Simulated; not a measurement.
All numbers below come from DFT PBE, scalar-relativistic, plane waves, PAW. Settings: cutoff 420 eV, Γ-centred meshes spaced at most about 0.3 Å⁻¹, and about 0.25 Å⁻¹ or finer for metals (2π included), Gaussian smearing. No spin polarisation.

All energies are static (0 K, no zero-point motion).

Question: Order these relaxed structures of Ge₂Sb₃O by energy, lowest first, with the energy over the lowest of them.
A. Space group P-3m1 (No. 164), trigonal, a = 3.959 Å, c = 9.855 Å. Ge has 3 O at 2.51 Å, 3 Sb at 2.98 Å and 3 Ge at 3.07 Å; around Sb on a site of symmetry -3m lie 6 Sb at 3.03 Å; around Sb on a site of symmetry 3m lie 3 Ge at 2.98 Å and 3 Sb at 3.03 Å; O has 6 Ge at 2.51 Å.
B. Space group P6/mmm (No. 191), hexagonal, a = 5.986 Å, c = 5.016 Å. Ge has 6 Sb at 3.05 Å, 3 O at 3.46 Å and 3 Ge at 3.46 Å; Sb is surrounded by 4 Sb at 2.99 Å, 4 Ge at 3.05 Å and 4 O at 3.90 Å; around O lie 6 Ge at 3.46 Å and 12 Sb at 3.90 Å (long against the sum of covalent radii).
C. Space group P4/mmm (No. 123), tetragonal, a = 3.365 Å, c = 10.975 Å. Around Ge lie 8 Sb at 3.11–3.13 Å, 4 Ge at 3.37 Å, 1 O at 3.48 Å and 1 Ge at 4.01 Å; Sb on a site of symmetry 4mm is surrounded by 4 O at 2.79 Å, 1 Sb at 2.90 Å, 4 Ge at 3.13 Å and 4 Sb at 3.37 Å; Sb on a site of symmetry 4/mmm is surrounded by 8 Ge at 3.11 Å and 4 Sb at 3.37 Å; O is surrounded by 8 Sb at 2.79 Å, 4 O at 3.37 Å and 2 Ge at 3.48 Å.
D. Space group P-6m2 (No. 187), hexagonal, a = 5.045 Å, c = 6.009 Å. Ge has 1 Ge at 2.51 Å, 3 O at 3.17 Å, 3 Sb at 3.17 Å and 6 Sb at 3.40 Å; around Sb on its first site lie 3 Sb at 2.91 Å, 2 O at 3.00 Å and 6 Ge at 3.40 Å; Sb on its second site has 3 O at 2.91 Å, 2 Sb at 3.00 Å and 6 Ge at 3.17 Å; O is surrounded by 5 Sb at 2.91–3.00 Å and 6 Ge at 3.17 Å (long against the sum of covalent radii); 1 more site not described.

Answer: A (0 meV/atom), C (143 meV/atom), D (304 meV/atom), B (627 meV/atom). Counting Ge or Sb atoms around O (for each partner element, those within 1.25 times its shortest distance or 1.15 times the sum of covalent radii, where it is the nearest in units of that sum or under 1.3; the shortest distance is added where it exceeds 1.18 times the sum of covalent radii): A has O 6 from 2.5 Å; C has O 8 from 2.8 Å; D has O 5 from 2.9 Å; B has O 6 from 3.5 Å. A holds Sb–Sb nets (shortest 3.03 Å); C holds Sb–Sb pairs (shortest 2.90 Å); D holds Ge–Ge pairs (shortest 2.51 Å) and Sb–Sb bonds in all directions (shortest 2.91 Å); B holds Sb–Sb nets (shortest 2.99 Å). All come from invented guesses. The lowest form computed isn't among them: it has space group I4/mmm (No. 139), 25.0 Å³/atom and lies 36 meV/atom below the best shown. Even the lowest of the cells shown lies +0.07 eV/atom against the elements.

These runs have no spin–orbit coupling, which can matter for Sb. O stands nearly free of neighbours here, and without spin polarisation the energy of such atoms comes out too high. Cells relaxed within their symmetry can be saddle points. Some structure types and database cells were kept out of the candidates from the start, so a known form may be missing.
